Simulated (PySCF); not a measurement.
CSiF3H3, in a box:

```xyz
8
Lattice="13.0000 0.0000 0.0000 0.0000 12.0000 0.0000 0.0000 0.0000 13.0000" Properties=species:S:1:pos:R:3 pbc="T T T"
C     5.5559    5.6229    7.2542
Si    7.0640    5.9471    6.2737
F     8.3346    5.2584    6.9093
F     6.9306    5.4026    4.7977
F     7.3752    7.4916    6.1723
H     5.3590    4.5504    7.3097
H     5.6709    6.0055    8.2703
H     4.6914    6.1093    6.7980
```

Base run:

```yaml
Program: PySCF 2.14.0
Functional: PBEsol0
Potentials_or_basis: def2-svp (all-electron)
k_mesh: 1 × 1 × 1
Occupations: fixed
Spin: no spin polarisation
```

Its results: gap between the frontier levels 11.75 eV.

Question: The run is repeated on the same cell with these changes: functional from PBEsol0 to B3PW91. What comes out?

Answer: Gap between the frontier levels 11.38 eV.

Caveats: this is a molecule in a periodic box at the Γ point, so its band gap is the HOMO-LUMO gap; the basis of atomic orbitals isn't converged, which shifts pressures, moduli and gaps.

A k mesh can miss the band edges.

Not every run made on this cell is shown here.

Time and hardware: of two timed runs behind this (inputs of 8 atoms), the shorter took 12 s of wall time and the longer 13 s, on 2 threads of Intel Xeon at 2.7 GHz. The hosts were shared, so the times are rough.
